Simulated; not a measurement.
**FeS: levels along high-symmetry lines**

```xyz
2
Lattice="0.0000 2.4718 2.4718 2.4718 0.0000 2.4718 2.4718 2.4718 0.0000" Properties=species:S:1:pos:R:3 pbc="T T T"
Fe    0.0000    0.0000    0.0000
S     1.2359    1.2359    1.2359
```

Atom numbers follow the list: Fe1, S2.

The structure comes from a relaxation in the same program, started in the zincblende type, and has space group F-43m. Whether it is a known phase or the ground state wasn't checked.

The magnetic state is the one reached from the start moments; no search over orders was made, so it needn't be the ground state.

Theory: DFT, PBE, all-electron LAPW, scalar-relativistic.

Sampling and basis: a Γ-centred 14×14×14 k mesh, Fermi–Dirac smearing of 0.08 eV, basis error target 1 meV/atom, spin-polarised from start moments Fe1 3 μB, ending with a cell moment of 0.39 μB.

Points in fractions of the reciprocal vectors of this cell: Γ (0, 0, 0), X (-0.5, -0.5, 0), U (-0.375, -0.375, 0.25), K (-0.375, 0, 0.375), L (0, 0, 0.5), W (-0.5, -0.25, 0.25). The path joins them by straight lines in the order Γ–X–U–K–Γ–L–W–X; legs that retrace an earlier one aren't tabulated. Energies are in eV from the Fermi level.

Problem. Is there a gap?

Solution. none: bands cross the Fermi level, a metal.

Problem. List the levels between -8 and 6 eV at the symmetry points.

Solution. 
Γ spin-up: -4.91 (×3), -1.42 (×2), 2.83 (×3), 3.74
Γ spin-down: -4.73 (×3), -1.23 (×2), 3.16 (×3), 3.77
X spin-up: -6.87, -4.28 (×2), -2.20, -0.88, -0.88, -0.57 (×2), 4.80
X spin-down: -6.84, -4.21 (×2), -1.86, -0.72, -0.67, -0.14 (×2), 5.03
U spin-up: -6.33, -5.22, -4.36, -2.26, -1.29, -1.04, -0.14, 0.22, 5.48
U spin-down: -6.29, -5.20, -4.27, -1.88, -1.00, -0.75, 0.22, 0.54, 5.62
K spin-up: -6.33, -5.22, -4.36, -2.26, -1.29, -1.04, -0.14, 0.22, 5.48
K spin-down: -6.29, -5.20, -4.27, -1.88, -1.00, -0.75, 0.22, 0.54, 5.62
L spin-up: -6.85, -4.63 (×2), -1.24 (×2), -1.15, 1.19 (×2), 5.19
L spin-down: -6.83, -4.49 (×2), -0.99 (×2), -0.70, 1.48 (×2), 5.26
W spin-up: -5.95, -5.56, -4.40, -2.32, -1.68, -0.87, -0.46, 0.45
W spin-down: -5.92, -5.53, -4.36, -1.96, -1.30, -0.67, 0.04, 0.72

The run behind this (2 atoms in its input) took 97 s on one thread of Intel Xeon Platinum 8488C (Sapphire Rapids), with a peak memory of 0.59 GiB. Command: `dft run input.yaml --threads 1 --pin off --max-ram 3072MiB --backend cpu --events-out ev --progress --plain --runs-dir out`. The host was shared, so the time is rough. The program was a development build.
